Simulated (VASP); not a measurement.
The system is BeCdO2.

```
CELL_PARAMETERS angstrom
1.50018 0.86613 6.11769
-1.50018 0.86613 6.11769
0.00000 -1.73226 6.11769
ATOMIC_POSITIONS crystal
Be 0.50000 0.50000 0.50000
Cd 0.00000 0.00000 0.00000
O 0.11120 0.11120 0.11120
O 0.88880 0.88880 0.88880
```

The cell was built by a generator and needn't be a form met in nature.

- Program: VASP 6.6.1
- Task: relaxation of cell and atoms
- Functional: PBE
- Potentials or basis: VASP PAW PBE potentials, release 64 (Be, Cd, O)
- Cutoff: 520 eV
- k mesh: 6 × 6 × 6
- Occupations: gaussian, width 0.15 eV
- Spin: no spin polarisation

At the start: pressure -11.3 GPa; volume 11.92 Å³/atom.

**Question.** How do energy, volume and symmetry change on relaxing?

**Answer.** Over 5 steps the energy falls by 68.9 meV/atom and the volume is 10.74 Å³/atom (-9.9 %); space group R-3m (No. 166, to 0.05 Å).

Step by step:
| step | energy change (eV) | largest force (eV/Å) | pressure (GPa) | volume (Å³) |
| --- | --- | --- | --- | --- |
| 1 | 0.0000 | 0.9732 | -11.30 | 47.69 |
| 2 | -0.1908 | 1.1239 | 6.53 | 42.09 |
| 3 | -0.2281 | 1.0702 | 0.71 | 43.58 |
| 4 | -0.2596 | 0.5605 | 0.82 | 42.59 |
| 5 | -0.2756 | 0.0254 | 0.37 | 42.96 |

Final structure:
```
CELL_PARAMETERS angstrom
1.45901 0.84236 5.82560
-1.45901 0.84236 5.82560
0.00000 -1.68472 5.82560
ATOMIC_POSITIONS crystal
Be 0.50000 0.50000 0.50000
Cd 0.00000 0.00000 0.00000
O 0.11518 0.11518 0.11518
O 0.88482 0.88482 0.88482
```

Cost: the PBE cell relaxation behind this (4 atoms in its input) took 55 s on 4 MPI ranks of Intel Xeon Platinum 8488C (Sapphire Rapids). Launch command: `mpirun -np 4 vasp_std > vasp.out`. The host was shared, so the time is rough.
